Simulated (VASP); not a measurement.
# HfO₂: self-consistent run

HfO₂, Pca2_1 (no. 29), 12 atoms in the cell. RevPBE; PAW potentials Hf_pv, O (PBE set).

What the run is for: levels.

## Input

INCAR:
```
SYSTEM = HfO2
GGA = RE ; ISMEAR = 0
SIGMA = 0.03 ; LWAVE = .False.
LCHARG = .False. ; ISIF = 2
PREC = Accurate ; LASPH = .True.
LREAL = .False. ; ALGO = Normal
EDIFF = 1E-8 ; NELM = 120
GGA_COMPAT = .False. ; ENCUT = 840
EFERMI = MIDGAP ; KPAR = 8
NBANDS = 84
```

KPOINTS:
```
Automatic mesh
0
Gamma
  7 7 7
  0 0 0
```

POSCAR:
```
HfO2
1.0
    5.2194633600      0.0000000000      0.0000000000
    0.0000000000      5.0047636900      0.0000000000
    0.0000000000      0.0000000000      5.0326850500
Hf O
4 8
Direct
    0.9669940000      0.7325208200      0.7414403500
    0.5330060000      0.7325208200      0.2414403500
    0.4669940000      0.2674791800      0.7414403500
    0.0330060000      0.2674791800      0.2414403500
    0.6321274500      0.9286454000      0.8792672600
    0.8678725500      0.9286454000      0.3792672600
    0.2339485200      0.5398830500      0.4922923900
    0.2660514800      0.5398830500      0.9922923900
    0.7660514800      0.4601169500      0.9922923900
    0.7339485200      0.4601169500      0.4922923900
    0.1321274500      0.0713546000      0.8792672600
    0.3678725500      0.0713546000      0.3792672600
```

Commands:
```
cat potpaw_PBE.64/Hf_pv/POTCAR potpaw_PBE.64/O/POTCAR > POTCAR
mpirun -np 8 vasp_std > vasp.out
```

## Result

- Pressure (GPa): 10.05
- Gap on the mesh (eV): 4.515
- Fermi level (eV): 5.982

Levels at the zone centre (eV from the valence top there):

| 1 | 2 | 3 |
|---|---|---|
| -0.092 | 0.000 | 5.020 |

The largest force is 0.081 eV/A.

VASP 6.6.1 took 305 s on 8 cores (AMD EPYC 7R43 (Zen 3)), a shared host.
